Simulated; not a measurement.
All numbers below come from DFT PBE, scalar-relativistic, plane waves, PAW. All cells share a 420 eV cutoff and Γ-centred k meshes spaced about 0.3 Å⁻¹ or finer (0.25 for metals, 2π included). No spin polarisation.

All energies are static (0 K, no zero-point motion).

Two forms of Yb₂Sn₃ were relaxed alike.

A.

```
Yb Sn
1.0
     5.17708    0.00000    0.00000
    -2.58854    4.48349    0.00000
     0.00000    0.00000    6.43388
Yb Sn
2 3
Direct
  0.33333 0.66667 0.84260
  0.66667 0.33333 0.15740
  0.00000 0.00000 0.00000
  0.33333 0.66667 0.36011
  0.66667 0.33333 0.63989
```

B.

```
Yb Sn
1.0
     6.48055    0.00000    0.00000
    -3.24028    5.61232    0.00000
     0.00000    0.00000    8.00334
Yb Sn
4 6
Direct
  0.00000 0.00000 0.00000
  0.33333 0.66667 0.50000
  0.66667 0.33333 0.50000
  0.00000 0.00000 0.50000
  0.50000 0.00000 0.18413
  0.00000 0.50000 0.18413
  0.50000 0.50000 0.18413
  0.50000 0.00000 0.81586
  0.00000 0.50000 0.81586
  0.50000 0.50000 0.81586
```

Problem. Which form is favoured at zero pressure, and by what margin per atom?

Solution. A is lower, by 27 meV/atom. A has space group P-3m1 (No. 164), 29.9 Å³/atom and no gap on its mesh; B has space group P6/mmm (No. 191), 29.1 Å³/atom and no gap. Counting all near atoms (those within 1.25 times the shortest distance at each site; a plus sign parts nearer from farther groups; a slash parts the counts of unlike sites), A has Yb 11, Sn 11/6+6 and B has Yb 6+6/12+2/20, Sn 9. Both come from trial cells of a structure search, whose lowest cell (P-1, 29.4 Å³/atom) lies 81 meV/atom below the lower of the two.

The k mesh leaves some 4 meV/atom of noise in the energy of each metallic cell. The 4f shell of Yb is treated without a Hubbard U. Trial moments fell under 0.15 μB along the way in P-3m1 and P6/mmm; another start might hold them. A has imaginary phonons (to 29i cm⁻¹ on its k mesh, which matters in a metal), so it may be a saddle point. A kick in its own cell came back all the same. Other cells relaxed within their symmetry can be saddle points. Some types were kept out of the candidates beforehand, so the set may lack a known form.

Wall-clock times, where recorded: PBE single point (2 runs, 5 to 10 atoms), 27 to 43 s each on one thread; PBE cell relaxation (3 runs, 5 to 10 atoms), 50 s to 2.3 min each on 1 to 4 threads; PBE phonon run, 2.7 min on 3 threads. They ran on Intel Xeon 6975P-C (Granite Rapids). Launch command of the longest: `dft run input.yaml --threads 3 --pin off --max-ram 7680MiB --backend cpu --events-out ev --progress --plain --runs-dir out`. This isn't a like-for-like benchmark. The hosts were shared, and the program was a development build.
